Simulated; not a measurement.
Level of theory: DFT PBE, scalar-relativistic, plane waves, PAW. All cells share a 420 eV cutoff and Γ-centred k meshes spaced at most about 0.3 Å⁻¹ (about 0.25 or finer for metals, 2π included). No spin polarisation in the final relaxations.

These are static total energies at zero pressure. All come from trial cells, and lower structures may exist.

Question: These unrelaxed guesses for Lu2Si2O are each relaxed within their symmetry. Order them by the energy at which they end, lowest first.
A.

```xyz
5
Lattice="3.8782 0.0000 0.0000 0.0000 3.8782 0.0000 0.0000 0.0000 6.8635" Properties=species:S:1:pos:R:3 pbc="T T T"
Lu    1.9391    1.9391    1.4829
Lu    1.9391    1.9391    5.3806
Si    0.0000    0.0000    2.6453
Si    0.0000    0.0000    4.2181
O     0.0000    0.0000    0.0000
```

B.

```xyz
5
Lattice="-1.8042 1.8042 5.6630 1.8042 -1.8042 5.6630 1.8042 1.8042 -5.6630" Properties=species:S:1:pos:R:3 pbc="T T T"
Lu    0.0000    0.0000    3.9981
Lu    0.0000    0.0000    7.3280
Si    0.0000    1.8042    0.0000
Si    1.8042    0.0000    0.0000
O     0.0000    0.0000    0.0000
```

C.

```xyz
5
Lattice="-1.9664 1.9664 4.8010 1.9664 -1.9664 4.8010 1.9664 1.9664 -4.8010" Properties=species:S:1:pos:R:3 pbc="T T T"
Lu    0.0000    0.0000    6.1276
Lu    0.0000    0.0000    3.4744
Si    1.9664    0.0000    2.4005
Si    0.0000    1.9664    2.4005
O     0.0000    0.0000    0.0000
```

D.

```xyz
5
Lattice="4.3639 0.0000 0.0000 -2.1819 3.7792 0.0000 0.0000 0.0000 6.0733" Properties=species:S:1:pos:R:3 pbc="T T T"
Lu    0.0000    0.0000    2.3886
Lu    0.0000    0.0000    0.0312
Si    2.1819    1.2597    2.3737
Si    2.1819    1.2597    0.0911
O     0.0000    2.5195    3.4660
```

Answer: D (ends in P3m1, 0 meV/atom), A (ends in P4/mmm, 133 meV/atom), B (ends in I4/mmm, 187 meV/atom), C (ends in I4/mmm, 218 meV/atom).

No dispersion correction is applied, so the spacing and binding between layers, chains or molecules are poorly described (P3m1), and this can change margins and order among such cells. Cells relaxed within their symmetry can be saddle points. Some types were kept out of the candidates beforehand, so the set may lack a known form.

Time and hardware: 4 of the runs behind this (PBE cell relaxation; inputs of 5 atoms) took 2.4 to 9.7 min of wall time each, on one thread of Arm Neoverse V2. Launch command: `dft run input.yaml --threads 1 --pin off --max-ram 2560MiB --backend cpu --events-out ev --progress --plain --runs-dir out`. The hosts were shared, so the times are rough. The program was a development build.
